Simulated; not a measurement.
**GdS (rocksalt structure)**

Method: PBE, scalar-relativistic; collinear spin; PAW, 420 eV, 6×6×6 k-mesh, Gaussian smearing of 0.05 eV. The datasets are the program's generated set soft_2.

```cif
data_structure
_symmetry_space_group_name_H-M 'P 1'
_symmetry_Int_Tables_number 1
_cell_length_a 7.9343
_cell_length_b 7.9343
_cell_length_c 3.9671
_cell_angle_alpha 60.000
_cell_angle_beta 60.000
_cell_angle_gamma 60.000
_cell_volume 176.59
loop_
_atom_site_label
_atom_site_type_symbol
_atom_site_fract_x
_atom_site_fract_y
_atom_site_fract_z
_atom_site_occupancy
Gd1 Gd 0.25000 0.25000 0.50000 1
S1 S 0.00000 0.00000 0.00000 1
Gd2 Gd 0.25000 0.75000 0.50000 1
S2 S 0.00000 0.50000 0.00000 1
Gd3 Gd 0.75000 0.25000 0.50000 1
S3 S 0.50000 0.00000 0.00000 1
Gd4 Gd 0.75000 0.75000 0.50000 1
S4 S 0.50000 0.50000 0.00000 1
```

The cell was built from a prototype; rock salt is the usual structure of such lanthanide and actinide compounds.

Starting moments: Gd 7.4 μB on each such atom, all parallel.

The run ends ferromagnetic, with site spin moments Gd 6.78 μB.

The cell above (space group Fm-3m at a tolerance of 0.05 Å) comes from a relaxation within its symmetry on a finer mesh. All atoms were then moved at random (spread 0.15 Å) and the cell was relaxed without symmetry.

Q: Does the structure survive?

A: It returns: the energy ends within 0.1 meV/atom of the undisturbed cell and space group Fm-3m is found again (tolerance 0.05 Å). The test covers only distortions that fit this cell.

Without a U the 4f levels of Gd lie too near the Fermi level, so their share of the states there, and what hangs on it, is overstated. Spin–orbit coupling, which matters for such heavy elements, is left out. The program warned that another magnetic order may lie lower. Site moments are of spin, integrated over atomic spheres. Only parallel moments were tried, so the real magnetic order may be another. The k-mesh is coarse, so small energy differences aren't converged.

Wall times with 8 atoms in the input, where recorded: PBE single point, 71 s; PBE cell relaxation, 25 min. They ran on 2 threads of Arm Neoverse V2. Launch command: `dft run input.yaml --threads 2 --pin off --max-ram 2662MiB --backend cpu --events-out ev --progress --plain --runs-dir out`. Each time covers all that its run computed. The hosts were shared, and the program was a development build.
